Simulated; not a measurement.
**KLuS2 (NaFeO2 type): exact exchange against the cheap answer (a further series)**

An exercise on one series of results from a longer session: the logs are not shown, and one member is left open.

Computed with an electronic-structure code (DFT at several levels, plane waves, PAW, unless a step's input says otherwise).

1 further run of the same task is left out (set aside as unsound or not needed).

**The system as given**

The structure is trigonal, space group R-3m (No. 166). Conventional cell: a = 3.950 Å, b = 3.950 Å, c = 21.856 Å, α = 90.00°, β = 90.00°, γ = 120.00°. K (site symmetry -3m) has 6 S at 3.16 Å as nearest neighbours. Around Lu (site symmetry -3m) lie 6 S at 2.71 Å. S (site symmetry 3m) is surrounded by 3 Lu at 2.71 Å and 3 K at 3.16 Å.

Coordinates:

```xyz
4
Lattice="1.9752 1.1404 7.2852 -1.9752 1.1404 7.2852 0.0000 -2.2808 7.2852" Properties=species:S:1:pos:R:3 pbc="T T T"
K     0.0000    0.0000   10.9278
Lu    0.0000    0.0000    0.0000
S     0.0000    0.0000    5.8241
S     0.0000    0.0000   16.0314
```

At PBE, an earlier run found 0.93 GPa for this cell of 24.615 Å³/atom (8×8×8 mesh), gap on the mesh 2.30 eV.

The cell stays fixed from here on.

Levels to run, all on a 4×4×4 mesh: HSE06; PBE0 form (fraction 0.4); HSE06 form (fraction 0.35). Hardware: 4 threads of Arm Neoverse V1, shared host.

An earlier series ran PBE on this mesh: volume 24.615 Å³/atom, pressure 1.03 GPa, mesh gap 2.29 eV.

The first run:

Input file input.yaml:

```yaml
crystal:
  lattice:
    - [1.9752001156, 1.1403823184, 7.2851742907]
    - [-1.9752001156, 1.1403823184, 7.2851742907]
    - [0.0, -2.2807646369, 7.2851742907]
  atoms:
    - { symbol: K, position: [0.5, 0.5, 0.5] }
    - { symbol: Lu, position: [0.0, 0.0, 0.0] }
    - { symbol: S, position: [0.2664824156, 0.2664824156, 0.2664824156] }
    - { symbol: S, position: [0.7335175844, 0.7335175844, 0.7335175844] }
basis:
  ecutwfc: 420
  ecutrho_ratio: 4
kpoints:
  mp_grid: { grid: [4, 4, 4] }
hamiltonian:
  xc: hse06
scf:
  occupations: { method: gaussian, width: 0.05 }
  n_extra_bands: 12
output:
  forces: true
  stress: true
  eigenvalues: true
  populations: true
  hubbard: { sites: [{ species: Lu, l: f }] }
  dos: { projected: true, de: 0.02 }
```

Launch:

```sh
$ dft run input.yaml --threads 4 --pin off --max-ram 6144MiB --backend cpu --events-out ev --progress --plain --runs-dir out
```

Steps of the session up to this table: HSE06; PBE0 form (fraction 0.4); HSE06 form (fraction 0.35).

One table of the session follows, with a row left open; its other results are not shown here.

It belongs to the step «The sweep». 

| level | gap on the mesh (eV) | pressure (GPa) |
| --- | --- | --- |
| PBE (earlier series) | 2.29 | 1.0 |
| HSE06 | 3.30 | 0.7 |
| PBE0 form (fraction 0.4) | ? | ? |
| HSE06 form (fraction 0.35) | 3.72 | 0.6 |

**Question.** Estimate the row for PBE0 form (fraction 0.4).

The run gave: gap on the mesh (eV): 5.07; pressure (GPa): 0.4. In the column «gap on the mesh (eV)» it is the highest.

Against 2.29 eV at PBE, the runs with exact exchange give 3.30 (HSE06) to 5.07 eV (PBE0 form (fraction 0.4)). Gaps are over this coarse mesh alone, and total energies of different levels can't be compared. The program warned that the SCF threshold is loose for the stress of this hybrid run.

Caveats from the session: Warnings in the runs' records: stress exchange threshold loose, stress scf threshold loose.

Time and hardware: 5 timed runs behind this (inputs of 4 atoms) needed 1.3 to 30 s of wall time each (median 28 s), on 4 threads of Arm Neoverse V1. Among them: PBE single point, 1.3 s; PBE fixed-volume relaxation, 13 s; HSE06 single point, 28 s. The times give a sense of scale, and aren't a controlled comparison. The machines were shared, so the times are rough. The program was a development build.
